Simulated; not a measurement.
Method: DFT PBE, scalar-relativistic, plane waves, PAW. Settings: cutoff 420 eV, Γ-centred meshes spaced at most about 0.3 Å⁻¹ (2π included), Gaussian smearing. No spin polarisation.

Temperature and zero-point effects are left out.

Task: Which of these relaxed structures of Be₂SeO₄ is the lowest in energy?
A. Space group Cm (No. 8), monoclinic, a = 10.013 Å, b = 2.967 Å, c = 4.821 Å, β = 97.6°. Be on its first site has 2 O at 1.58–1.64 Å and 2 O at 1.79 Å; Be on its second site is surrounded by 4 O at 1.68–1.71 Å; Se has 1 O at 1.78 Å, 2 O at 1.95 Å and 2 O at 2.21 Å; O on its first site is surrounded by 1 Be at 1.58 Å and 2 Be at 1.68 Å; 3 more sites not described.
B. Space group Pmn2_1 (No. 31), orthorhombic, a = 5.704 Å, b = 6.362 Å, c = 4.574 Å. Around Be lie 1 O at 1.50 Å and 3 O at 1.74–1.79 Å; Se is surrounded by 3 O at 1.74–1.76 Å; O on a site of symmetry 1 has 2 Be at 1.74 Å and 1 Se at 1.74 Å; around O on a site of symmetry m lie 1 Se at 1.76 Å and 2 Be at 1.79 Å; 1 more site not described.
C. Space group I-4 (No. 82), tetragonal, a = 4.337 Å, c = 7.694 Å. Be on its first site is surrounded by 4 O at 1.64 Å; Be on its second site is surrounded by 4 O at 1.67 Å; around Se lie 4 O at 1.97 Å; around O lie 2 Be at 1.64–1.67 Å and 1 Se at 1.97 Å.

Result: B. The next of these, A, lies 43 meV/atom higher. Counting O atoms around Be and Se (those within 1.25 times the shortest such distance or 1.15 times the sum of covalent radii, 1.27 where that leaves under three; a plus sign parts nearer from farther groups; a slash parts the counts of unlike sites): B has Be 1+3, Se 3; A has Be 2+2/4, Se 1+2+2; C has Be 4, Se 4. All come from invented guesses. The lowest form computed isn't among them: it has space group P1 (No. 1), 12.2 Å³/atom and lies 37 meV/atom below the best shown.

No dispersion correction is applied, so the spacing and binding between layers, chains or molecules are poorly described (Pmn2_1), and this can change margins and order among such cells. Cells relaxed within their symmetry can be saddle points. Some structure types and database cells were kept out of the candidates from the start, so a known form may be missing.
